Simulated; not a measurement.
# Structure search: one Si candidate

All numbers below come from an electronic-structure code, DFT PBE, scalar-relativistic, plane waves, PAW. Cutoff 420 eV, Gaussian smearing, Γ-centred meshes. Cell and atoms relax first on a coarse mesh and then on a finer one. In between, the cell is made exact in the group found at 0.06 Å. In metals the finer mesh still leaves noise of several meV/atom or more. The steps can't lower the symmetry of their start. No spin polarisation.

The guess for Si was made by a generator: 3-, 4-connected net, elements by coordination (P3_221, No. 154). Lengths were set from tabulated atomic sizes, so they are only a guess.

```
Si
1.0
     6.32607    0.00000    0.00000
    -3.16303    5.47854    0.00000
     0.00000    0.00000    3.92684
Si
9
Cartesian
  2.9242 3.3335 0.5546
  1.9770 0.8656 3.1725
  4.5879 1.2794 1.8636
  1.4249 4.1992 3.3722
  -0.2389 2.1450 0.7543
  -1.1860 4.6129 2.0633
  3.3283 0.0000 0.6545
  -1.6642 2.8824 3.2724
  1.4989 2.5961 1.9634
```

Energies count from the standard state of Si at the same level.

Problem. Where does the relaxation end?

Solution. The symmetry goes from P3_221 (No. 154) to P6_222 (No. 180), and the primitive cell from 9 to 3 atoms. The volume per atom grows by 19.9 %, from 15.1 to 18.1 Å³. The shortest distance goes from 2.06 Å (Si–Si) to 2.39 Å (Si–Si). The energy falls by about 0.85 eV/atom (the start's value is from the coarse mesh). The end is written in a standard setting, so origin, axes and order of atoms can differ from the start's. Conventional cell: a = 3.905 Å, c = 4.117 Å. Si is surrounded by 4 Si at 2.39 Å.

```yaml
crystal:
  lattice:
    - [3.90528, 0.00000, 0.00000]
    - [-1.95264, 3.38207, 0.00000]
    - [0.00000, 0.00000, 4.11691]
  atoms:
    - { symbol: Si, position: [0.50000, 0.50000, 0.83333] }
    - { symbol: Si, position: [0.50000, 0.00000, 0.50000] }
    - { symbol: Si, position: [0.00000, 0.50000, 0.16667] }
```

Problem. How does it come out in energy, and is it a metal?

Solution. The energy over the standard state is +0.20 eV/atom and the gap on the 12×12×12 mesh of the 3-atom cell is 0 eV (the bands overlap slightly).

So it is a metastable form at best.

The last run used Gaussian smearing of 0.10 eV. The zero gap may come from the functional, which often closes small gaps. A structure relaxed within its symmetry needn't be a true minimum. In all, the 3 runs took 31 s on 1 thread of Intel(R) Xeon(R) 6975P-C (Granite Rapids), with other jobs on the host.
